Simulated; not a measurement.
All numbers below come from DFT PBE, scalar-relativistic, plane waves, PAW. Settings: cutoff 420 eV, Γ-centred meshes spaced at most about 0.3 Å⁻¹, and about 0.25 Å⁻¹ or finer for metals (2π included), Gaussian smearing. No spin polarisation.

Each guess is relaxed in cell and atoms at zero pressure, on a coarse mesh first where it starts far from rest and then on a converged one. The steps can't lower the symmetry of the start, but it can rise. Energies are static (0 K, no zero-point motion).

Two unrelaxed guesses for ScGa3N2:

A.

```yaml
crystal:
  lattice:
    - [3.99637, 0.00000, 0.00000]
    - [-1.99819, 3.46096, 0.00000]
    - [0.00000, 0.00000, 7.95832]
  atoms:
    - { symbol: Sc, position: [0.66667, 0.33333, 0.65012] }
    - { symbol: Ga, position: [0.66667, 0.33333, 0.35840] }
    - { symbol: Ga, position: [0.00000, 0.00000, 0.58533] }
    - { symbol: Ga, position: [0.00000, 0.00000, 0.85185] }
    - { symbol: N, position: [0.66667, 0.33333, 0.10162] }
    - { symbol: N, position: [0.00000, 0.00000, 0.06807] }
```

B.

```yaml
crystal:
  lattice:
    - [5.19187, 0.00000, 0.00000]
    - [-2.59593, 4.49629, 0.00000]
    - [0.00000, 0.00000, 4.04501]
  atoms:
    - { symbol: Sc, position: [0.00000, 0.00000, 0.00000] }
    - { symbol: Ga, position: [0.50000, 0.00000, 0.50000] }
    - { symbol: Ga, position: [0.00000, 0.50000, 0.50000] }
    - { symbol: Ga, position: [0.50000, 0.50000, 0.50000] }
    - { symbol: N, position: [0.33333, 0.66667, 0.00000] }
    - { symbol: N, position: [0.66667, 0.33333, 0.00000] }
```

Question: Do they relax into the same structure? If not, which is lower?

Answer: No. A ends lower, by 0.61 eV/atom. A: P3m1 at 18.3 Å³/atom → P3m1 at 15.0 Å³/atom; B: P6/mmm at 15.7 Å³/atom → P6/mmm at 13.6 Å³/atom. Counting N atoms around Ga and Sc (those within 1.25 times the shortest such distance or 1.15 times the sum of covalent radii; the shortest distance is added where it is long for a bond; a slash parts the counts of unlike sites), the end of A has Sc 1, Ga 1 from 3.1 Å/3/4 and the end of B has Sc 6 from 3.1 Å, Ga 4. End of A. Conventional cell: a = 3.233 Å, c = 9.974 Å. Sc has 1 N at 2.05 Å, 3 Ga at 2.93 Å and 6 Sc at 3.23 Å; Ga on its first site has 3 N at 2.00 Å and 3 Ga at 3.00 Å; N on its first site has 3 Ga at 1.97 Å and 1 Sc at 2.05 Å; 3 more sites not described. End of B. Conventional cell: a = 5.426 Å, c = 3.195 Å. Sc has 6 N at 3.13 Å, 12 Ga at 3.15 Å and 2 Sc at 3.20 Å; Ga has 4 N at 2.24 Å, 4 Ga at 2.71 Å and 4 Sc at 3.15 Å; around N lie 6 Ga at 2.24 Å, 5 N at 3.13–3.20 Å and 3 Sc at 3.13 Å.

Cells without such a test can be saddle points. Shaken at random and relaxed again, the end of A falls into a cell with space group R3m (No. 160), 43 meV/atom lower, so it is a saddle point or a shallow minimum. Neither end is the lowest form computed: that has space group P-4m2 (No. 115) and lies 74 meV/atom below the better end. Some candidate types were left out of the draw beforehand, so a known form may be missing.
